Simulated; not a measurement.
Below is a relaxed structure of Na4IN. The cell was found from a structure generator's guess, not taken from experiment.

These are results of DFT PBE, scalar-relativistic, plane waves, PAW, not measurements. Cutoff 420 eV, Γ-centred mesh, Gaussian smearing, no spin polarisation.

```
Na I N
1.0
     2.26179    1.30584    8.46517
    -2.26179    1.30584    8.46517
     0.00000   -2.61169    8.46517
Na I N
4 1 1
Direct
  0.59194 0.59194 0.59194
  0.15324 0.15324 0.15324
  0.84676 0.84676 0.84676
  0.40806 0.40806 0.40806
  0.00000 0.00000 0.00000
  0.50000 0.50000 0.50000
```

Energies over the elements count from the elements' standard structures at the same level (N₂ as a molecule), with no fitted energy shifts.

Question: Find its symmetry and describe it.

Answer: R-3m (No. 166). Conventional cell: a = 4.524 Å, c = 25.395 Å. Na on its first site has 1 N at 2.33 Å, 3 I at 3.23 Å and 3 Na at 3.29 Å; Na on its second site is surrounded by 3 N at 2.63 Å, 3 Na at 2.70 Å and 3 Na at 3.29 Å; I has 6 Na at 3.23 Å; N is surrounded by 2 Na at 2.33 Å and 6 Na at 2.63 Å.

Question: What is its formation energy per atom?

Answer: −0.25 eV/atom. A negative formation energy is needed for stability but isn't enough: competing phases decide.

Question: Is it a metal?

Answer: There is no gap on the 12×12×12 mesh, but valence and conduction bands meet within 0.015 eV, so at this level it has a zero gap rather than a metal's Fermi surface.

Question: From what recipe could a structure generator have reached it?

Answer: One such recipe: species swapped into a database cell of Mg4SiSn (R-3m, No. 166). Other recipes can lead to the same cell.

The last run used a 12×12×12 mesh for its 6-atom cell and Gaussian smearing of 0.10 eV. Spin–orbit coupling, which can matter for I, is left out. The zero gap may come from the functional, which often closes small gaps, or the cell may be a true semimetal. The reference form of I is held partly by dispersion forces, which this level lacks. A later test with randomly moved atoms came back to the same energy, though modes that don't fit the test's cell weren't probed.

Wall time of the runs with 6 atoms in the input, where recorded: PBE single point (2 runs), 19 s each; PBE cell relaxation (2 runs), 10 to 87 s each. They ran on one thread of AMD EPYC 9R45 (Zen 5). Launch command: `dft run input.yaml --threads 1 --pin off --max-ram 2560MiB --backend cpu --events-out ev --progress --plain --runs-dir out`. The times give a sense of scale, and aren't a controlled comparison. The hosts were shared, and the program was a development build.
